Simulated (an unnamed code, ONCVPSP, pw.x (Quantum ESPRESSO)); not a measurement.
**Equation-of-state test of one ONCV potential (boron (B))**

- Element: B
- Generator: ONCVPSP 4.0.1.1 (patched build)
- Type: optimised norm-conserving Vanderbilt (ONCV)
- Functional: PBE
- Relativity: scalar-relativistic
- Frozen core: [He]
- Valence charge: 3
- Reference configuration: 2s2 2p1
- Partial waves: 2s: rc 1.45 bohr, ncon 5, nbas 8, qcut 5.3 1/bohr, 1 projector; 2p: rc 2.75 bohr, ncon 3, nbas 8, qcut 5.5 1/bohr, 2 projectors, debl 0.7 Ha; d scattering state at 0.02 Ha: rc 2.25 bohr, ncon 5, nbas 8, qcut 4.8 1/bohr, 2 projectors, debl 2.1 Ha
- Local potential: polynomial inside 1.40 bohr (lpopt 5, dvloc0 0 Ha)
- Core correction: Teter function, fcfact 5.5, rcfact 1.58

Atomic tests: cutoffs needed: 12 Ha and 26 Ha (the cutoffs (Ha) at which the residual kinetic energy of the hardest occupied pseudo-wave falls to 1 and 0.1 mHa per electron); ghost test: no bound ghost flagged; no localised positive-energy state flagged; largest excitation error: +210 meV (all-electron minus pseudo) for 2s1 2p0, out of 4 test configurations.

Crystal test: diamond B in pw.x 7.5, no spin, 11³ k-points, Fermi–Dirac smearing 0.01 Ry, cutoffs 60/240 Ry. The reference is all-electron LAPW (unnamed code) with the same functional, mesh and smearing; V0 and B0 come from Birch–Murnaghan fits to the pressures at five volumes. Errors are pseudo minus all-electron; Δ is the rms difference of the E(V) curves that follow from these fits, minima aligned, over ±6 % about the mean V0. Mesh and smearing are coarse, so the numbers serve the comparison and aren't converged zero-temperature values; the lattice is a test structure that the element need not adopt.

```
V (Å³/atom)  P all-electron (GPa)  P pseudo (GPa)
      7.899                 10.02           -7.86
      8.107                  4.78          -11.63
      8.315                  0.11          -14.96
      8.523                 -4.05          -17.91
      8.731                 -7.77          -20.53
```

All-electron: a0 = 4.053 Å (V0 = 8.32 Å³/atom), B0 = 175.9 GPa.

Pseudopotential: mean pressure error (GPa): -15.20. The pressure does not cross zero within the volumes sampled, so no fit is given. The largest radius (2.75 bohr) exceeds half the bond length (1.66 bohr), so the spheres overlap, which is one possible source of error among others. This is a poor potential for the solid.

Task: At the middle volume, how do free energy and pressure move when the wave cutoff is lowered (ecutrho kept at four times it)?

Result:

```tsv
cutoff (Ry)	shift of F (meV/atom)	shift of P (GPa)
27	+13.6	-1.26
36	+2.8	+0.08
48	+1.9	-0.02
```

The run at the middle volume (56 k-points, 7 iterations) took about 4.3 s on one core of a shared host (Intel(R) Xeon(R) 6975P-C, 192 threads, 756 GiB, load 49).
